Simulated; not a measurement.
AlP built on the zincblende prototype, relaxed with r2SCAN: space group F-43m (No. 216), cubic; a = 5.479 Å in the conventional setting, 20.55 Å³ an atom. Al has 4 P at 2.37 Å; P has 4 Al at 2.37 Å. The cell was then strained (x, y and z are the cube axes), with the atoms relaxed again; stress is positive in compression. Spin-unpolarised throughout; all numbers are computed.

- Uniaxial -1.0 % along z, other directions held: r2SCAN's stress changes by +1.38 GPa along the strain and +0.70 GPa across it.
- Isotropic -1.0 % on every length: the pressure changes by +2.90 GPa, and the HSE06 gap (Γ → X) goes from 2.285 to 2.227 eV.
- Epitaxial strain of -1.0 % in the (001) plane: the free normal strain is +0.97 % and the in-plane stress changes by +1.43 GPa.
- In that film r2SCAN's threefold valence top at Γ splits as 2+1 from the top, by 0.103 eV.
- Uniaxial strain of -0.65 % along [111], atoms relaxed: the xy stress changes by +0.291 GPa.
- That strain splits the valence top at Γ by 0.056 eV (r2SCAN).

Problem. Estimate C₁₁, C₁₂ and the bulk modulus from the uniaxial step.

Solution. With compression positive, C₁₁ ≈ −Δσ∥/ε = (-1.38)/(-0.0100) = 138 GPa and C₁₂ ≈ (-0.70)/(-0.0100) = 70 GPa; B = (C₁₁ + 2C₁₂)/3 = 93 GPa. A one-sided step carries third-order terms: it reads high by some per cent.

Problem. What bulk modulus does the isotropic step give?

Solution. Δ ln V = 3 ln(0.9900) = -0.0302, so B ≈ −ΔP/Δ ln V = 96 GPa, against 93 GPa from C₁₁ and C₁₂; one-sided steps of finite size carry third-order terms.

Problem. Give the volume deformation potential of that gap and its pressure coefficient.

Solution. a_V = ΔE_g/Δ ln V = (-0.058)/(-0.0302) = +1.92 eV; dE_g/dP = −a_V/B = -20 meV/GPa, with HSE06's gap and r2SCAN's modulus.

Problem. What do the film's normal strain and stress say about the elastic constants?

Solution. ε⊥/ε∥ = (+0.0097)/(-0.0100) = -0.97, which linear elasticity sets to −2C₁₂/C₁₁ = -1.01 from the uniaxial step. The biaxial modulus is M = −Δσ/ε∥ = 143 GPa (C₁₁ + C₁₂ − 2C₁₂²/C₁₁ = 137 GPa).

Problem. How much elastic energy does the film store, with 20.55 Å³ an atom?

Solution. u = M ε∥² = −Δσ ε∥ = -1.43 × (-0.0100) = 0.0143 GPa, and 1 GPa Å³ is 6.2415 meV: 1.83 meV an atom. The total energies of the two runs differ by 1.83 meV an atom.

Problem. Extract the shear deformation potential b.

Solution. Without spin-orbit coupling the splitting is 3|b| |ε_zz − ε_xx| = 3|b| × 0.0197, so |b| = 0.103/0.0591 = 1.74 eV.

Problem. Estimate C₄₄.

Solution. A strain ε along [111] has ε_xy = ε/3 = -0.00217, an engineering shear of 2ε/3, so C₄₄ ≈ −Δσ_xy/(2ε/3) = 67 GPa, atoms relaxed.

Problem. Extract the deformation potential d.

Solution. Without spin-orbit coupling the splitting is 3√3 |d| ε_xy = √3 |d| |ε|, so |d| = 0.056/(1.732 × 0.0065) = 4.97 eV.

Where an edge lies off the special points, it is a point of the mesh or the k point where a search put PBE's edge or least direct gap, reused for the other functionals, whose own edges may lie a little apart.

The meshes of the hybrids are coarse, so their gaps aren't converged to the digits shown.

Wall-clock times with 2 atoms in the input: r2SCAN single point (5 runs), 1.4 to 3.7 s each on 2 to 4 threads; HSE06 single point (2 runs), 13 to 16 s each on one NVIDIA H100 GPU, with 2 threads. They ran on 2 to 4 threads of AMD EPYC 7R13 (Zen 3), where recorded, plus one NVIDIA H100 GPU for 2 of the runs. This isn't a like-for-like benchmark. Some hosts were shared, so the times are rough. The program was a development build.
